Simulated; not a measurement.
A generator proposed this cell of Mo2H3.

```
H Mo
1.0
     3.32533    0.00000    0.00000
    -1.66267    2.87982    0.00000
     0.00000    0.00000    5.28571
H Mo
3 2
Direct
  0.66667 0.33333 0.35389
  0.33333 0.66667 0.64611
  0.00000 0.00000 0.00000
  0.66667 0.33333 0.75059
  0.33333 0.66667 0.24941
```

All numbers below come from an electronic-structure code, DFT PBE, scalar-relativistic, plane waves, PAW. Cutoff 420 eV; k points 6×6×4 on the computed 5-atom cell (Γ-centred); Gaussian smearing, width 0.10 eV; no spin polarisation.

The zero of energy is the elements' standard structures at the same level (H₂ as a molecule); no fitted shifts are applied.

Question: How far from equilibrium is it?

Answer: The pressure is -34.1 GPa (the mean over three directions, positive in compression), the largest force is 0.34 eV/Å, and the energy is +0.35 eV/atom against the elements. The shortest distance is 2.00 Å.

Question: Is it a good guess?

Answer: A rough one: relaxing gains about 0.35 eV/atom (the start's value is from the coarse mesh, so the gain is rough) in 14 ionic steps and ends at 0.00 eV/atom on the finer mesh. The symmetry stays P-3m1 (No. 164). The end has the La2O3 (A sesquioxide) type. The volume per atom shrinks by 23.0 %, from 10.1 to 7.8 Å³. The shortest distance goes from 2.00 Å (Mo–H) to 1.91 Å (Mo–H). Conventional cell: a = 3.025 Å, c = 4.917 Å. H on a site of symmetry 3m has 4 Mo at 1.91–1.94 Å and 3 H at 2.10 Å; around H on a site of symmetry -3m lie 6 Mo at 2.07 Å; Mo is surrounded by 4 H at 1.91–1.94 Å, 3 H at 2.07 Å and 3 Mo at 2.82 Å.

The last run used a 12×12×8 mesh (in the run's order of axes) for its 5-atom cell and Gaussian smearing of 0.10 eV. For metals, differences of a few meV/atom aren't resolved. With hydrogen, zero-point motion can shift formation energies by some tens of meV/atom. The relaxation can't lower the symmetry of the start, and the grade says only how near the guess is to its own end. A later test with randomly moved atoms came back to the same energy, though modes that don't fit the test's cell weren't probed.

Wall times with 5 atoms in the input, where recorded: PBE single point (2 runs), 1.6 to 6.8 s each; PBE cell relaxation (2 runs), 12 to 67 s each. They ran on one thread of Intel Xeon Platinum 8259CL (Skylake/Cascade Lake). Launch command: `dft run input.yaml --threads 1 --pin off --max-ram 2560MiB --backend cpu --events-out ev --progress --plain --runs-dir out`. This isn't a like-for-like benchmark. The hosts were shared, so the times are rough. The program was a development build.
